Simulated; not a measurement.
Pressure against volume in In2S

The cell was found from a structure generator's guess, not taken from experiment.

Level of theory: DFT PBE, scalar-relativistic, plane waves, PAW. Plane waves to 420 eV, a 12×12×6 mesh through Γ for the 3-atom cell and 0.10 eV Gaussian smearing; no spin polarisation.

```
CELL_PARAMETERS angstrom
4.04385 0.00000 0.00000
-2.02193 3.50208 0.00000
0.00000 0.00000 5.67750
ATOMIC_POSITIONS crystal
In 0.33333 0.66667 0.29350
In 0.66667 0.33333 0.70650
S 0.00000 0.00000 0.00000
```

The cell was set to several volumes, with shape and atoms relaxed at each where symmetry leaves them free. Pressure is positive in compression, and energies count from the lowest row. No row has a gap on its mesh.

```csv
row,V (Å³/atom),P (GPa),ΔE (meV/atom)
1,23.585,4.55,37.8
2,24.389,2.92,19.3
3,25.193,?,?
4,25.997,0.79,2.0
5,26.801,0.01,0.0
6,27.605,-0.58,1.6
7,28.409,-1.00,5.6
8,29.481,-1.34,13.3
```

Problem. Find B = −V·ΔP/ΔV from rows 4 and 6 and from rows 1 and 2, and from the two its slope B′ and its value B0 at zero pressure.

Solution. Rows 4 and 6 give −(25.997 + 27.605)/2 × (-0.58 − (0.79))/(27.605 − 25.997) = 22.8 GPa at a mean pressure of 0.11 GPa. Rows 1 and 2 give −(23.585 + 24.389)/2 × (2.92 − (4.55))/(24.389 − 23.585) = 48.6 GPa at a mean pressure of 3.73 GPa. So B′ = (48.6 − 22.8)/(3.73 − (0.11)) = 7.13 and B0 = 22.8 − 7.13 × (0.11) = 22.0 GPa. A third-order Birch–Murnaghan fit to all the energies gives B0 = 21.3 GPa and B′ = 8.0.

Problem. Estimate the pressure and energy of row 3.

Solution. From row 5, V0 = 26.801 × (1 + (0.01)/22.0) = 26.813 Å³/atom. Murnaghan's form P = (B0/B′)·[(V0/V)^B′ − 1] gives (22.0/7.13) × [(26.813/25.193)^7.13 − 1] = 1.73 GPa; the computed pressure is 1.71 GPa, so the estimate is off by +0.02 GPa. The work of compression from row 4, with the mean of the two pressures, gives ΔE = 2.0 + (1.73 + 0.79)/2 × (25.997 − 25.193)/160.2 × 1000 = 8.3 meV/atom (1 eV/Å³ = 160.2 GPa); the computed value is 8.1 meV/atom.

All volumes keep the k mesh of the relaxed cell. A structure relaxed within its symmetry needn't be a true minimum.

Wall-clock times with 3 atoms in the input, where recorded: PBE cell relaxation (2 runs), 9.6 to 57 s each; PBE fixed-volume relaxation (7 runs), 33 to 39 s each. They ran on one thread of Intel Xeon Platinum 8259CL (Skylake/Cascade Lake). Launch command: `dft run input.yaml --threads 1 --pin off --max-ram 2560MiB --backend cpu --events-out ev --progress --plain --runs-dir out`. Each time covers all that its run computed. The hosts were shared, so the times are rough. The program was a development build.
